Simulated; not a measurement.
**CoSi under compression: one row to predict**

The cell was reached from a generator's guess, though it ends in a space group that the part of the Crystallography Open Database at hand lists for this formula.

All numbers below come from an electronic-structure code, DFT PBE, scalar-relativistic, plane waves, PAW. Cutoff 420 eV, Γ-centred 8×8×8 mesh (8-atom cell), Gaussian smearing of 0.10 eV, no spin polarisation.

```yaml
crystal:
  lattice:
    - [4.43072, 0.00000, 0.00000]
    - [0.00000, 4.43072, 0.00000]
    - [0.00000, 0.00000, 4.43072]
  atoms:
    - { symbol: Co, position: [0.14471, 0.14471, 0.14471] }
    - { symbol: Co, position: [0.64471, 0.35529, 0.85529] }
    - { symbol: Co, position: [0.85529, 0.64471, 0.35529] }
    - { symbol: Co, position: [0.35529, 0.85529, 0.64471] }
    - { symbol: Si, position: [0.84313, 0.84313, 0.84313] }
    - { symbol: Si, position: [0.34313, 0.65687, 0.15687] }
    - { symbol: Si, position: [0.15687, 0.34313, 0.65687] }
    - { symbol: Si, position: [0.65687, 0.15687, 0.34313] }
```

The cell was set to several volumes, with shape and atoms relaxed at each where symmetry leaves them free. Pressure is positive in compression, and energies count from the lowest row. No row has a gap on its mesh.

```csv
row,V (Å³/atom),P (GPa),ΔE (meV/atom)
1,9.568,37.81,136.4
2,9.894,?,?
3,10.220,15.70,30.0
4,10.546,7.17,7.0
5,10.873,0.03,0.0
6,11.199,-6.03,6.4
7,11.525,-11.00,23.9
8,11.960,-16.16,61.2
```

Question: Find B = −V·ΔP/ΔV from rows 4 and 6 and from rows 1 and 3, and from the two its slope B′ and its value B0 at zero pressure.

Answer: Rows 4 and 6 give −(10.546 + 11.199)/2 × (-6.03 − (7.17))/(11.199 − 10.546) = 219.8 GPa at a mean pressure of 0.57 GPa. Rows 1 and 3 give −(9.568 + 10.220)/2 × (15.70 − (37.81))/(10.220 − 9.568) = 335.5 GPa at a mean pressure of 26.76 GPa. So B′ = (335.5 − 219.8)/(26.76 − (0.57)) = 4.42 and B0 = 219.8 − 4.42 × (0.57) = 217.3 GPa. A third-order Birch–Murnaghan fit to all the energies gives B0 = 217.4 GPa and B′ = 4.9.

Question: Estimate the pressure and energy of row 2.

Answer: From row 5, V0 = 10.873 × (1 + (0.03)/217.3) = 10.875 Å³/atom. Murnaghan's form P = (B0/B′)·[(V0/V)^B′ − 1] gives (217.3/4.42) × [(10.875/9.894)^4.42 − 1] = 25.50 GPa; the computed pressure is 25.82 GPa, so the estimate is off by -0.32 GPa. The work of compression from row 3, with the mean of the two pressures, gives ΔE = 30.0 + (25.50 + 15.70)/2 × (10.220 − 9.894)/160.2 × 1000 = 71.9 meV/atom (1 eV/Å³ = 160.2 GPa); the computed value is 72.0 meV/atom.

The zero gap may come from the functional, which often closes small gaps, or the cell may be a true semimetal. Trial moments died out on the coarse mesh, so the last step has no spin; another magnetic start might hold. All volumes keep the k mesh of the relaxed cell. A later test with randomly moved atoms came back to the same energy, though modes that don't fit the test's cell weren't probed.

Wall times with 8 atoms in the input, where recorded: PBE relaxation (7 runs), 84 s to 2.6 min each; PBE cell relaxation (2 runs), 97 s to 2.3 min each. They ran on one thread of Intel Xeon at 2.5 GHz (Skylake/Cascade Lake). Launch command: `dft run input.yaml --threads 1 --pin off --max-ram 2560MiB --backend cpu --events-out ev --progress --plain --runs-dir out`. Each time covers all that its run computed. The hosts were shared with other jobs. The program was a development build.
